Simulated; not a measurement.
Put MnPd3 in Im-3m (No. 229): Mn on 2a; Pd on 6b.

All numbers below come from DFT PBE, scalar-relativistic, plane waves, PAW. Cutoff 420 eV, Γ-centred mesh, Gaussian smearing, collinear spin.

Energies over the elements count from the elements' standard structures at the same level, with no fitted energy shifts.

Question: Which cell and coordinates does it relax to?

Answer:

Space group Im-3m (No. 229). a = 5.202 Å, b = 5.202 Å, c = 5.202 Å, α = 90.00°, β = 90.00°, γ = 90.00°
```tsv
atom	site	symmetry	x	y	z
Mn	2a	m-3m	0.0000	0.0000	0.0000
Pd	6b	4/mm.m	0.5000	0.0000	0.0000
```

Mn has 6 Pd at 2.60 Å; around Pd lie 2 Mn at 2.60 Å and 4 Pd at 2.60 Å.

Question: Where does its energy lie, and is it a metal?

Answer: The energy over the elements is +0.35 eV/atom, the gap on the 12×12×12 mesh of the 4-atom cell is 0 eV (a metal) and the net moment per atom is 1.16 μB. The moment by site is Mn 4.0; Pd 0.1 (×3) μB. The separate elements lie lower, so it is unstable against them.

The last run used collinear spin and Gaussian smearing of 0.10 eV. The magnetic state reached may not be the lowest. A structure relaxed within its symmetry needn't be a true minimum. Another cell of MnPd3 relaxed alike, in P6/mmm, lies 262 meV/atom lower, so this cell isn't the stable form at this level. Site moments count only spheres around the atoms; the net moment includes the space between them.

Wall-clock times with 4 atoms in the input, where recorded: PBE single point, 6.3 s; PBE cell relaxation (3 runs), 25 s to 4.1 min each. They ran on one thread of Intel Xeon Platinum 8259CL (Skylake/Cascade Lake). The times give a sense of scale, and aren't a controlled comparison. The hosts were shared, and the program was a development build.
